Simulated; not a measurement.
**Polymorphs of Co2BrCl3**

These are results of DFT PBE, scalar-relativistic, plane waves, PAW, not measurements. All cells share a 420 eV cutoff and Γ-centred k meshes spaced at most about 0.3 Å⁻¹ (about 0.25 or finer for metals, 2π included). Spin is collinear in cells that carry moments; the others ran without spin or lost their moments.

The zero of energy is the elements' standard structures at the same level (Cl₂ as a molecule); no fitted shifts are applied. The references include crystalline Br.

All energies are static (0 K, no zero-point motion). Only the structures computed here compete, so a lower one can exist. No dispersion correction is applied, so the spacing and binding between layers, chains or molecules are poorly described (P4mm), and this can change margins and order among such cells. Kohn–Sham gaps at this level usually fall short of measured ones. In such compounds of Co a zero gap at this level may well be an artefact, since no Hubbard U is applied. The reference form of Br is held partly by dispersion forces, which this level lacks. The magnetic state reached may not be the lowest.

Invented guesses were relaxed alike, and ends that match in structure, energy and magnetic state were merged. ΔE counts from the first row. Coordination counts Br or Cl atoms around Co (for each partner element, those within 1.25 times its shortest distance or 1.15 times the sum of covalent radii, where it is the nearest in units of that sum or under 1.3; a plus sign parts groups by distance over the sum of covalent radii). The ends were matched against large subsets of the Crystallography Open Database and the Materials Project, so a missing match doesn't prove that a structure is unreported.

```tsv
#	reached from	type and space group	atoms	Å³/atom	coordination	ΔE (meV/atom)	gap on mesh (eV)	moments	in databases
1	random cell	R-3m (No. 166)	6	47.7	Co 4	0	0.64	opposed, 2.2 μB	no match
2	Zr2As3Se type (P4mm)	P4mm (No. 99)	6	30.7	Co 1+4	129	0.00	parallel, 2.3 μB	no match
3	random cell	R-3m (No. 166)	6	43.0	Co 4	206	0.00	none	no match
4	Li3MnAs2 type (P-4m2)	P-4m2 (No. 115)	6	20.2	Co 8	285	0.62	parallel, 2.5 μB	no match
```

The lowest: Space group R-3m (No. 166), trigonal, a = 7.296 Å, c = 18.617 Å. Co is surrounded by 3 Cl at 2.23 Å and 1 Br at 2.38 Å; around Br lie 2 Co at 2.38 Å; around Cl lie 2 Co at 2.23 Å. Its energy over the elements is −0.434 eV/atom. It lies below the elements, which doesn't yet make it stable against other compounds or structures. An observed structure of this formula, if there is one, may be missing.

```
Co Br Cl
1.0
     3.64808    2.10622    6.20579
    -3.64808    2.10622    6.20579
     0.00000   -4.21244    6.20579
Co Br Cl
2 1 3
Direct
  0.12770 0.12770 0.12770
  0.87230 0.87230 0.87230
  0.00000 0.00000 0.00000
  0.00000 0.00000 0.50000
  0.50000 0.00000 0.00000
  0.00000 0.50000 0.00000
```

The second: Space group P4mm (No. 99), tetragonal, a = 4.613 Å, c = 8.668 Å. Around Co on its first site lie 1 Cl at 2.12 Å and 4 Cl at 2.46 Å; around Co on its second site lie 1 Br at 2.25 Å and 4 Cl at 2.46 Å; Br has 1 Co at 2.25 Å; around Cl on a site of symmetry 2mm lie 4 Co at 2.46 Å; 1 more site not described. Counting Br or Cl atoms around Co, the first has Co 4 and the second has Co 1+4. Cells relaxed within their symmetry can be saddle points. Some types were kept out of the candidates beforehand, so the set may lack a known form.
